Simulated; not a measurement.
**ReS2: from a trial structure to a relaxed crystal**

These are results of an electronic-structure code, DFT PBE, scalar-relativistic, plane waves, PAW, not measurements. Cutoff 420 eV, Γ-centred k mesh, Gaussian smearing, no spin polarisation in the final step.

ReS2 was placed on the beta-cristobalite structure type (Fd-3m, No. 227), with Re in place of Si, S in place of O, at a guessed volume.

```yaml
crystal:
  lattice:
    - [0.00000, 4.23673, 4.23673]
    - [4.23673, 0.00000, 4.23673]
    - [4.23673, 4.23673, 0.00000]
  atoms:
    - { symbol: Re, position: [0.50000, 0.50000, 0.50000] }
    - { symbol: Re, position: [0.75000, 0.75000, 0.75000] }
    - { symbol: S, position: [0.62500, 0.62500, 0.62500] }
    - { symbol: S, position: [0.12500, 0.62500, 0.62500] }
    - { symbol: S, position: [0.62500, 0.62500, 0.12500] }
    - { symbol: S, position: [0.62500, 0.12500, 0.62500] }
```

Steps on the 4×4×4 mesh (6 atoms). 8 of 8 steps are shown, and the free energy counts from the last. Trial steps that were taken back and renewals of the plane-wave basis can be among the rows.

| step | ΔF (meV/atom) | V (Å³/atom) | P (GPa) |
| --- | --- | --- | --- |
| 1 | 3341.9 | 25.35 | 95.56 |
| 2 | 1595.8 | 29.24 | 52.28 |
| 3 | 600.8 | 33.51 | 25.02 |
| 4 | 143.3 | 38.18 | 8.05 |
| 5 | 60.3 | 41.69 | 0.08 |
| 6 | 6.2 | 41.69 | 1.77 |
| 7 | 0.1 | 42.68 | 0.28 |
| 8 | 0.0 | 42.68 | 0.28 |

A final relaxation ran on a 6×6×6 mesh. The relaxed crystal, Fd-3m (No. 227):

```
Re S
1.0
     0.00000    5.04592    5.04592
     5.04592    0.00000    5.04592
     5.04592    5.04592    0.00000
Re S
2 4
Direct
  0.50000 0.50000 0.50000
  0.75000 0.75000 0.75000
  0.62500 0.62500 0.62500
  0.12500 0.62500 0.62500
  0.62500 0.62500 0.12500
  0.62500 0.12500 0.62500
```

```
Volume per atom          : 42.83 Å³
Density                  : 3.24 g/cm³
Energy over the elements : 0.07 eV/atom
Gap on the 6×6×6 mesh    : 0 eV (a metal)
```

Formation energies are uncorrected and refer to the elements' standard structures at the same level.

The final run used a 6×6×6 mesh on its 6-atom cell and 0.10 eV smearing. The k mesh leaves about 4 meV/atom of noise in metals. Spin–orbit coupling is left out.

Symmetry constrained the relaxation, so the result can be a saddle point.

Cost: 3 runs of about 0.88 core-minutes in all, on Intel Xeon Platinum 8375C (Ice Lake) (shared hosts).